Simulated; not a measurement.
Method: DFT PBE, scalar-relativistic, plane waves, PAW. Settings: cutoff 420 eV, Γ-centred meshes spaced at most about 0.3 Å⁻¹, and about 0.25 Å⁻¹ or finer for metals (2π included), Gaussian smearing. Collinear spin in cells that started with moments and kept them past the coarse steps, no spin elsewhere.

All energies are static (0 K, no zero-point motion). All come from trial cells, and lower structures may exist.

Task: Which of these relaxed structures of TiClF3 is the lowest in energy?
1.

```
Ti Cl F
1.0
     3.41474    0.00000    0.00000
    -1.70737    2.95725    0.00000
     0.00000    0.00000    8.36835
Ti Cl F
1 1 3
Direct
  0.33333 0.66667 0.00000
  0.00000 0.00000 0.50000
  0.66667 0.33333 0.14246
  0.66667 0.33333 0.85754
  0.00000 0.00000 0.00000
```

2.

```
Ti Cl F
1.0
     4.01529    0.00000    0.00000
     0.00000    4.01529    0.00000
     0.00000    0.00000    4.01529
Ti Cl F
1 1 3
Direct
  0.50000 0.50000 0.50000
  0.00000 0.00000 0.00000
  0.50000 0.50000 0.00000
  0.00000 0.50000 0.50000
  0.50000 0.00000 0.50000
```

Result: 2. It has the cubic perovskite type, space group Pm-3m (No. 221); the next, 1, with space group P-6m2 (No. 187), lies 286 meV/atom higher. Largest moments: 2 0.4 μB, 1 0.8 μB. Counting Cl or F atoms around Ti (for each partner element, those within 1.25 times its shortest distance or 1.15 times the sum of covalent radii, where it is the nearest in units of that sum or under 1.3; a plus sign parts groups by distance over the sum of covalent radii), the lowest has Ti 6 and the next has Ti 3+6.

No dispersion correction is applied, so the spacing and binding between layers, chains or molecules are poorly described (P-6m2), and this can change margins and order among such cells. In such compounds of Ti a zero gap at this level may well be an artefact, since no Hubbard U is applied. Another magnetic order may lie lower. Cells relaxed within their symmetry can be saddle points. Some types were kept out of the candidates beforehand, so the set may lack a known form.

Run times: of two of the runs behind this (PBE cell relaxation; inputs of 5 atoms), the shorter took 56 s of wall time and the longer 9.9 min, on one thread of Arm Neoverse N1. Launch command: `dft run input.yaml --threads 1 --pin off --max-ram 2560MiB --backend cpu --events-out ev --progress --plain --runs-dir out`. The hosts were shared, and the program was a development build.
